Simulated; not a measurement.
Theory: DFT PBE, scalar-relativistic, plane waves, PAW. Settings: cutoff 420 eV, Γ-centred meshes spaced at most about 0.3 Å⁻¹, and about 0.25 Å⁻¹ or finer for metals (2π included), Gaussian smearing. No spin polarisation in the final relaxations.

All energies are static (0 K, no zero-point motion).

Compare these two cells of GaSe₂, each relaxed at this level.

A.

```
CELL_PARAMETERS angstrom
3.58429 0.00000 0.00000
-1.79215 3.10409 0.00000
0.00000 0.00000 10.41667
ATOMIC_POSITIONS crystal
Ga 0.00000 0.00000 0.00000
Se 0.33333 0.66667 0.15397
Se 0.33333 0.66667 0.84603
```

B.

```
CELL_PARAMETERS angstrom
3.50333 0.00000 0.00000
-1.75166 3.03397 0.00000
0.00000 0.00000 7.46624
ATOMIC_POSITIONS crystal
Ga 0.00000 0.00000 0.00000
Se 0.33333 0.66667 0.21671
Se 0.66667 0.33333 0.78329
```

Problem. Which would you expect to be lower, and how large is the difference?

Solution. B is lower, by 184 meV/atom. A has space group P-6m2 (No. 187), 38.6 Å³/atom and no gap on its mesh; B has space group P-3m1 (No. 164), 26.5 Å³/atom and no gap. Counting Se atoms around Ga (those within 1.25 times the shortest such distance or 1.15 times the sum of covalent radii, 1.27 where that leaves under three), A and B both have Ga 6. Both come from invented guesses.

Weakly bound directions are ill-defined at this level, which has no dispersion term (P-6m2, P-3m1), and this can change margins and order among such cells. In P-6m2, P-3m1 an odd number of electrons in the primitive cell allows no gap without spin; a larger cell or a magnetic state could open one. A magnetic state wasn't ruled out in cells without spin, among them P-6m2, P-3m1. Cells relaxed within their symmetry can be saddle points.

Of two of the runs behind this (PBE cell relaxation; inputs of 3 atoms), the shorter took 9.6 min of wall time and the longer 13 min, on one thread of Intel Xeon at 2.5 GHz (Skylake/Cascade Lake). Launch command: `dft run input.yaml --threads 1 --pin off --max-ram 2560MiB --backend cpu --events-out ev --progress --plain --runs-dir out`. The hosts were shared, and the program was a development build.
